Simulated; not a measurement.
HfO2 (1T monolayer), relaxed with r2SCAN. The sheet's in-plane cell has a = 3.232 Å, b = 3.232 Å (γ = 120.0°), and its outermost atoms lie 1.92 Å apart along the normal. Hf has 6 O at 2.10 Å; O has 3 Hf at 2.10 Å.

```xyz
3
Lattice="3.2321 0.0000 0.0000 -1.6161 2.7991 0.0000 0.0000 0.0000 29.2760" Properties=species:S:1:pos:R:3 pbc="T T F"
Hf    0.0000    0.0000    9.0000
O     0.0000    1.8661    9.9596
O     1.6161    0.9330    8.0404
```
The sheet repeats along a and b alone.

The questions ask for values computed with an electronic-structure code on this geometry. Non-magnetic throughout. Whether this structure exists isn't addressed.

Q: Is there a gap with LDA, and of what kind?

A: LDA gives an indirect gap of 4.77 eV, from K–Γ (0.50 of the way from K) to M; the least direct gap is 4.99 eV at Γ–M (0.60 of the way from Γ).

Q: Estimate the gap with PBE+SOC on 12×12×1.

A: PBE+SOC gives an indirect gap of 4.92 eV, from K–Γ (0.50 of the way from K) to M; the least direct gap is 5.14 eV at Γ–M (0.60 of the way from Γ). Spin-orbit coupling itself accounts for -0.01 eV. The gap differs by +0.15 eV from LDA's.

Q: Estimate the gap with HSE06+SOC on 6×6×1.

A: With HSE06+SOC the valence top lies at K–Γ (0.50 of the way from K) and the conduction bottom at M, 6.60 eV higher; the smallest vertical gap, at Γ–M (0.60 of the way from Γ), is 6.82 eV. Spin-orbit coupling itself accounts for -0.01 eV. The gap differs by +1.83 eV from LDA's.

Q: Order these levels by the gap that they give, smallest first.
A. HSE06
B. r2SCAN
C. PBE
D. LDA
E. r2SCANh
F. PBE0

A: D (4.77 eV), C (4.93 eV), B (5.47 eV), E (6.38 eV), A (6.61 eV), F (7.38 eV).

Q: What do these levels agree on?

A: r2SCAN covers 32 % of the step from PBE to HSE06. Spin-orbit coupling moves the least or the direct gap by up to 0.01 eV, so it can be left out where a tenth of an eV counts. All these functionals give a gap of the same kind, indirect.

Only the levels marked +SOC include spin-orbit coupling.

Where an edge lies off the special points, it is a point of the mesh or the k point where a search put PBE's edge or least direct gap, reused for the other functionals, whose own edges may lie a little apart.

The meshes of the hybrids are coarse, so their gaps aren't converged to the digits shown.

Set aside, since their points miss a band edge that the other levels read or their mesh is too coarse: Hartree-Fock.

Time and hardware: 10 timed runs behind this (inputs of 3 atoms) needed 3.1 to 73 s of wall time each (median 41 s), on 2 threads of AMD EPYC 7R13 (Zen 3), plus one NVIDIA H100 GPU for 7 of the runs. Among them: LDA single point, 3.1 s on 2 threads; PBE band structure, 4.3 s on 2 threads; r2SCAN relaxation, 28 s on one NVIDIA H100 GPU, with 2 threads; PBE relaxation, 45 s on one NVIDIA H100 GPU, with 2 threads; r2SCANh single point, 67 s on one NVIDIA H100 GPU, with 2 threads; HSE06 single point, 73 s on one NVIDIA H100 GPU, with 2 threads. Each time covers all that its run computed. The hosts were shared, so the times are rough. The program was a development build.
